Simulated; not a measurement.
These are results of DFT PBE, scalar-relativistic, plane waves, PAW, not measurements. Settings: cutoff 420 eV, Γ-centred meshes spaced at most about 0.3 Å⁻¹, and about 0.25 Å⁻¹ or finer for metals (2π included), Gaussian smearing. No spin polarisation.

Each guess is relaxed in cell and atoms at zero pressure, on a coarse mesh first where it starts far from rest and then on a converged one. The steps can't lower the symmetry of the start, but it can rise. Energies are static (0 K, no zero-point motion).

Two unrelaxed guesses for MgBe2Te2O:

A.

```cif
data_structure
_symmetry_space_group_name_H-M 'P4mm'
_symmetry_Int_Tables_number 99
_cell_length_a 4.1513
_cell_length_b 4.1513
_cell_length_c 6.6515
_cell_angle_alpha 90.000
_cell_angle_beta 90.000
_cell_angle_gamma 90.000
_cell_volume 114.63
loop_
_atom_site_label
_atom_site_type_symbol
_atom_site_symmetry_multiplicity
_atom_site_Wyckoff_symbol
_atom_site_fract_x
_atom_site_fract_y
_atom_site_fract_z
_atom_site_occupancy
Mg1 Mg 1 a 0.00000 0.00000 0.69730 1
Be1 Be 2 c 0.50000 0.00000 0.99462 1
Te1 Te 1 b 0.50000 0.50000 0.82875 1
Te2 Te 1 a 0.00000 0.00000 0.16438 1
O1 O 1 b 0.50000 0.50000 0.32032 1
```

B.

```cif
data_structure
_symmetry_space_group_name_H-M 'P6/mmm'
_symmetry_Int_Tables_number 191
_cell_length_a 5.4669
_cell_length_b 5.4669
_cell_length_c 5.2116
_cell_angle_alpha 90.000
_cell_angle_beta 90.000
_cell_angle_gamma 120.000
_cell_volume 134.89
loop_
_atom_site_label
_atom_site_type_symbol
_atom_site_symmetry_multiplicity
_atom_site_Wyckoff_symbol
_atom_site_fract_x
_atom_site_fract_y
_atom_site_fract_z
_atom_site_occupancy
Mg1 Mg 1 b 0.00000 0.00000 0.50000 1
Be1 Be 2 d 0.33333 0.66667 0.50000 1
Te1 Te 2 c 0.33333 0.66667 0.00000 1
O1 O 1 a 0.00000 0.00000 0.00000 1
```

Problem. Do they relax into the same structure? If not, which is lower?

Solution. No. A ends lower, by 0.97 eV/atom. A: P4mm at 19.1 Å³/atom → P4mm at 22.8 Å³/atom; B: P6/mmm at 22.5 Å³/atom → P6/mmm at 17.4 Å³/atom. Counting O or Te atoms around Be and Mg (for each partner element, those within 1.25 times its shortest distance or 1.15 times the sum of covalent radii, where it is the nearest in units of that sum or under 1.3; a plus sign parts groups by distance over the sum of covalent radii; the shortest distance is added where it exceeds 1.18 times the sum of covalent radii), the end of A has Mg 5, Be 2+2 and the end of B has Mg 2 from 2.5 Å, Be 2. The end of B holds Te–Te nets (shortest 2.83 Å); in the end of A the shortest Te–Te distance is 3.68 Å. End of A. Conventional cell: a = 3.679 Å, c = 10.108 Å. Mg is surrounded by 4 Te at 2.76 Å and 1 Te at 3.07 Å; Be is surrounded by 2 O at 1.90 Å and 2 Te at 2.43 Å; Te on its first site has 4 Mg at 2.76 Å; O has 4 Be at 1.90 Å; 1 more site not described. End of B. Conventional cell: a = 4.894 Å, c = 5.030 Å. Mg has 2 O at 2.51 Å and 6 Be at 2.83 Å; Be has 2 Te at 2.51 Å, 3 Mg at 2.83 Å and 3 Be at 2.83 Å; Te is surrounded by 2 Be at 2.51 Å, 3 O at 2.83 Å and 3 Te at 2.83 Å; O has 2 Mg at 2.51 Å and 6 Te at 2.83 Å.

Ends held by symmetry can be saddle points. No dispersion correction is applied, so the spacing and binding between layers, chains or molecules are poorly described (P4mm), and this can change margins and order among such cells. These runs have no spin–orbit coupling, which can matter for Te.
